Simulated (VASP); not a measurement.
# CdO (Fm-3m) in VASP: settings compared, part 2 of 2

VASP 6.6.1. Earlier steps stand in the parts before.

### 4 Single point, PBE0

POSCAR

```
CdO
1.0
    0.0000000000      2.1055000000      2.1055000000
    2.1055000000      0.0000000000      2.1055000000
    2.1055000000      2.1055000000      0.0000000000
Cd O
1 1
Direct
    0.0000000000      0.0000000000      0.0000000000
    0.5000000000      0.5000000000      0.5000000000
```

INCAR.step1

```
PREC     = Accurate       # precision mode
ENCUT    = 520            # plane-wave cutoff, eV
EDIFF    = 1E-5           # SCF threshold, eV
ISMEAR   = -1             # smearing method
SIGMA    = 0.05           # smearing width, eV
LREAL    = False          # projectors in reciprocal space
LASPH    = True           # aspherical terms in the spheres
NELM     = 60             # most SCF steps
ALGO     = Normal         # electronic algorithm
ISIF     = 2              # what is computed and relaxed
LWAVE    = True           # write WAVECAR
LCHARG   = False          # write CHGCAR
NBANDS   = 16             # bands
GGA      = PE             # functional
```

INCAR.step2

```
PREC     = Accurate       # precision mode
ENCUT    = 520            # plane-wave cutoff, eV
EDIFF    = 1E-7           # SCF threshold, eV
ISMEAR   = -1             # smearing method
SIGMA    = 0.05           # smearing width, eV
LREAL    = False          # projectors in reciprocal space
LASPH    = True           # aspherical terms in the spheres
NELM     = 60             # most SCF steps
ALGO     = Normal         # electronic algorithm
ISIF     = 2              # what is computed and relaxed
LWAVE    = False          # write WAVECAR
LCHARG   = False          # write CHGCAR
GGA      = PE             # functional
LHFCALC  = True           # exact exchange
AEXX     = 0.25           # exact-exchange fraction
PRECFOCK = Fast         
HFRCUT   = -1           
NBANDS   = 16             # bands
ISTART   = 1
```

KPOINTS

```
Automatic mesh
0
Gamma
  8 8 8
```

Potentials or basis: VASP PAW PBE potentials, release 64 (Cd, O).

The run is started by

```console
$ cat potpaw_PBE.64/Cd/POTCAR potpaw_PBE.64/O/POTCAR > POTCAR
$ cp INCAR.step1 INCAR
$ mpirun -np 1 vasp_std > vasp.out
$ cp INCAR.step2 INCAR
$ mpirun -np 1 vasp_std > vasp.out
```

OUTCAR:

```text
PREC = Accurate
   ENCUT = 520
   EDIFF = 1E-7
   ISMEAR = -1
   LREAL = False
   LASPH = True
   NELM = 60
   ISIF = 2
   GGA = PE
   LHFCALC = True
   AEXX = 0.25
   PRECFOCK = Fast
   ISTART = 1

 ion  position               nearest neighbor table
   1  0.000  0.000  0.000-   2 2.11   2 2.11   2 2.11   2 2.11   2 2.11   2 2.11
   2  0.500  0.500  0.500-   1 2.11   1 2.11   1 2.11   1 2.11   1 2.11   1 2.11

  LATTYP: Found a face centered cubic cell.
 ALAT       =     4.2110000000

  Lattice vectors:

 A1 = (   0.0000000000,   2.1055000000,   2.1055000000)
 A2 = (   2.1055000000,   0.0000000000,   2.1055000000)
 A3 = (   2.1055000000,   2.1055000000,   0.0000000000)

Analysis of symmetry for initial positions (statically):
=====================================================================
 Subroutine PRICEL returns:
 Original cell was already a primitive cell.

 Routine SETGRP: Setting up the symmetry group for a
 face centered cubic supercell.

 Subroutine GETGRP returns: Found 48 space group operations
 (whereof 48 operations were pure point group operations)
 out of a pool of 48 trial point group operations.

The static configuration has the point symmetry O_h .

Analysis of symmetry for dynamics (positions and initial velocities):
=====================================================================
 Subroutine PRICEL returns:
 Original cell was already a primitive cell.

 Routine SETGRP: Setting up the symmetry group for a
 face centered cubic supercell.

 Subroutine GETGRP returns: Found 48 space group operations
 (whereof 48 operations were pure point group operations)
 out of a pool of 48 trial point group operations.

The dynamic configuration has the point symmetry O_h .

 Subroutine INISYM returns: Found 48 space group operations
 (whereof 48 operations are pure point group operations),
 and found     1 'primitive' translations

----------------------------------------------------------------------------------------

                                     Primitive cell

  volume of cell :      18.6679

  direct lattice vectors                    reciprocal lattice vectors
     0.000000000  2.105500000  2.105500000    -0.237473284  0.237473284  0.237473284
     2.105500000  0.000000000  2.105500000     0.237473284 -0.237473284  0.237473284
     2.105500000  2.105500000  0.000000000     0.237473284  0.237473284 -0.237473284

  length of vectors
     2.977626656  2.977626656  2.977626656     0.411315794  0.411315794  0.411315794

  position of ions in fractional coordinates (direct lattice)
     0.000000000  0.000000000  0.000000000
     0.500000000  0.500000000  0.500000000

  ion indices of the primitive-cell ions
   primitive index   ion index
                 1           1
                 2           2

----------------------------------------------------------------------------------------

 KPOINTS: Automatic mesh

Automatic generation of k-mesh.
 Grid dimensions read from file:
 generate k-points for:    8    8    8

 Generating k-lattice:

  Cartesian coordinates                     Fractional coordinates (reciprocal lattice)
    -0.029684161  0.029684161  0.029684161     0.125000000  0.000000000  0.000000000
[... 42 lines left out ...]
   number of dos      NEDOS =    301   number of ions     NIONS =      2
   total plane-waves  NPLWV =  13824
   dimension x,y,z NGX =    24 NGY =   24 NGZ =   24
   dimension x,y,z NGXF=    48 NGYF=   48 NGZF=   48
   ions per type =               1   1
   NGX,Y,Z   is equivalent  to a cutoff of  13.40, 13.40, 13.40 a.u.
   NGXF,Y,Z  is equivalent  to a cutoff of  26.80, 26.80, 26.80 a.u.
 SYSTEM =  unknown system
   PREC   = accura    normal or accurate (medium, high low for compatibility)
   ISTART =      1    job   : 0-new  1-cont  2-samecut
   ICHARG =      0    charge: 1-file 2-atom 10-const
   ISPIN  =      1    spin polarized calculation?
   LNONCOLLINEAR =      F non collinear calculations
   LSORBIT =      F    spin-orbit coupling
   LASPH  =      T    aspherical Exc in radial PAW
   ENCUT  =  520.0 eV  38.22 Ry    6.18 a.u.   5.54  5.54  5.54*2*pi/ulx,y,z
   NELM   =     60;   NELMIN=  2; NELMDL=  0     # of ELM steps
   EDIFF  = 0.1E-06   stopping-criterion for ELM
   LREAL  =      F    real-space projection
   EDIFFG = 0.1E-05   stopping-criterion for IOM
   NSW    =      0    number of steps for IOM
   IBRION =     -1    ionic relax: 0-MD 1-quasi-New 2-CG
   NFREE  =      0    steps in history (QN), initial steepest desc. (CG)
   ISIF   =      2    stress and relaxation
   ISYM   =      3    0-nonsym 1-usesym 2-fastsym
   POTIM  = 0.5000    time-step for ionic-motion
   TEBEG  =    0.0;   TEEND  =   0.0 temperature during run
   PSTRESS=    0.0 pullay stress
   NELECT =      18.0000    total number of electrons
   NUPDOWN=      -1.0000    fix difference up-down
   EMIN   =  10.00;   EMAX   =-10.00  energy-range for DOS
   EFERMI =   0.00;   METHOD = LEGACY
   ISMEAR =    -1;   SIGMA  =   0.05  broadening in eV -4-tet -1-fermi 0-gaus
   EFERMI_NEDOS =   21; number of points for ismear=-14 and -15
   IALGO  =     38    algorithm
   IMIX   =      1    mixing-type and parameters
     AMIX     =   0.40;   BMIX     =  1.00
     AMIX_MAG =   1.60;   BMIX_MAG =  1.00
  volume/ion in A,a.u.               =       9.33        62.99
  Fermi-wavevector in a.u.,A,eV,Ry     =   1.617337  3.056323 35.589817  2.615778
  Thomas-Fermi vector in A             =   2.711778
   LORBIT       =      0    0 simple, 1 ext, 2 COOP (PROOUT), +10 PAW based schemes
   GGA     = PE    functional components
   LHFCALC =     T    Hartree Fock is set to
   PRECFOCK=fast      Normal, Fast or Accurate (Low or Medium for compatibility)
   ENCUT4O =  -1.0   cutoff for four orbital integrals eV
   NKREDX  =     1    reduce k-point grid by
   NKREDY  =     1    reduce k-point grid by
   NKREDZ  =     1    reduce k-point grid by
   AEXX    =    0.2500 exact exchange contribution
   HFSCREEN=    0.0000 screening length (either q_TF or 0.3 A-1)
   HFSCREENC=   0.0000 screening length for correlation (either q_TF or 0.3 A-1)
   ENCUTFOCK=  -1.0 apply spherical cutoff to Coloumb kernel
   IVDW    =     0    specifies the selected vdW correction
   LEPSILON=     F    determine dielectric tensor
   LRPA    =     F    only Hartree local field effects (RPA)
 non-spin polarized calculation
  energy-cutoff  :      520.00
  volume of cell :       18.67
 maximum number of plane-waves:       531
 NGX is ok and might be reduce to    24
  NGX = 14; NGY = 14; NGZ = 14

 number of electron      18.0000010 magnetization

 Free energy of the ion-electron system (eV)
  ---------------------------------------------------
  ext. energy  EPLUGINS =         0.00000000
  ---------------------------------------------------
  free energy    TOTEN  =        -8.61778799 eV

  energy without entropy =       -8.61778799  energy(sigma->0) =       -8.61778799

 E-fermi :   5.5383     XC(G=0): -10.6855

 val. band max:        4.5156789879   @ k =   0.5000   0.0000   0.0000
 cond. band min:       7.0464468731   @ k =   0.0000   0.0000   0.0000
 fundamental gap:      2.5307678853
 Fermi energy:         5.5382535960

 k-point     1 :       0.0000    0.0000    0.0000
  band No.  band energies     occupation
      1     -17.9349      2.00000
      2      -4.2344      2.00000
      3      -4.2344      2.00000
      4      -4.2344      2.00000
      5      -3.7046      2.00000
      6      -3.7046      2.00000
[... 433 lines left out ...]
      3      -5.3826      2.00000
      4      -5.3394      2.00000
      5      -3.0574      2.00000
      6      -3.0196      2.00000
[... 8 lines left out ...]
     15      30.4818      0.00000
     16      34.4040      0.00000

 [... further k-points ...]

------------------------ aborting loop because EDIFF is reached ----------------------------------------

  FORCE on cell =-STRESS in cart. coord.  units (eV):
  Direction    XX          YY          ZZ          XY          YZ          ZX
  --------------------------------------------------------------------------------------
  -------------------------------------------------------------------------------------
  Total       13.2830153     13.2830153     13.2830153      0.0000000      0.0000000     -0.0000000
  in kB     1140.0175113   1140.0175113   1140.0175113      0.0000000      0.0000000     -0.0000000
  external PRESSURE =    1140.0175113 kB  Pullay stress =       0.0000000 kB

 VOLUME and BASIS-vectors are now :
 -----------------------------------------------------------------------------
  energy-cutoff  :      520.00
  volume of cell :       18.67
      direct lattice vectors                 reciprocal lattice vectors
     0.000000000  2.105500000  2.105500000    -0.237473284  0.237473284  0.237473284
     2.105500000  0.000000000  2.105500000     0.237473284 -0.237473284  0.237473284
     2.105500000  2.105500000  0.000000000     0.237473284  0.237473284 -0.237473284

 POSITION                                       TOTAL-FORCE (eV/Angst)
 -----------------------------------------------------------------------------------
      0.00000      0.00000      0.00000         0.000000      0.000000      0.000000
      2.10550      2.10550      2.10550        -0.000000     -0.000000     -0.000000
 -----------------------------------------------------------------------------------
    total drift:                                0.000000      0.000000      0.000000

  FREE ENERGIE OF THE ION-ELECTRON SYSTEM (eV)
  ---------------------------------------------------
  free  energy   TOTEN  =        -8.6177879895 eV

  energy  without entropy=       -8.6177879894  energy(sigma->0) =       -8.61778799
```

Wall time 70 min (1 thread of AMD EPYC 7R13 (Zen 3), shared host); peak memory 0.13 GiB.

What came out:

* Free energy: -8.6178 eV
* Pressure: 114.0 GPa
* Band gap on the k mesh: 2.53 eV, indirect (least direct gap 5.76 eV)

Caveat: the pressure on the cell as given is tens of GPa; the PAW data sets were made with another functional, which shifts forces and pressure a little. A k mesh can miss the band edges.

### 5 Overview

| level | potentials or basis | k mesh | grid for exact exchange (PRECFOCK) | screening parameter | exchange at q = 0 | gap on the mesh (eV) | pressure (GPa) |
| --- | --- | --- | --- | --- | --- | --- | --- |
| LDA | VASP PAW LDA potentials, release 64 (Cd, O) | 12 × 12 × 12 | - | - | - | 0.24 | 100.9 |
| HSE06 | VASP PAW PBE potentials, release 64 (Cd, O) | 8 × 8 × 8 | Fast | 0.2 1/A | - | 1.83 | 113.6 |
| PBE0 | VASP PAW PBE potentials, release 64 (Cd, O) | 8 × 8 × 8 | Fast | - | truncated | 2.53 | 114.0 |

Alike in all rows: task single point; no spin polarisation; cell as given; cutoff (eV) 520; smearing fermi-dirac 0.05 eV.

Caveats: the pressure on the cell as given is tens of GPa; the PAW data sets were made with another functional, which shifts forces and pressure a little (some runs).

Absolute energies hang on the potentials; compare differences alone.
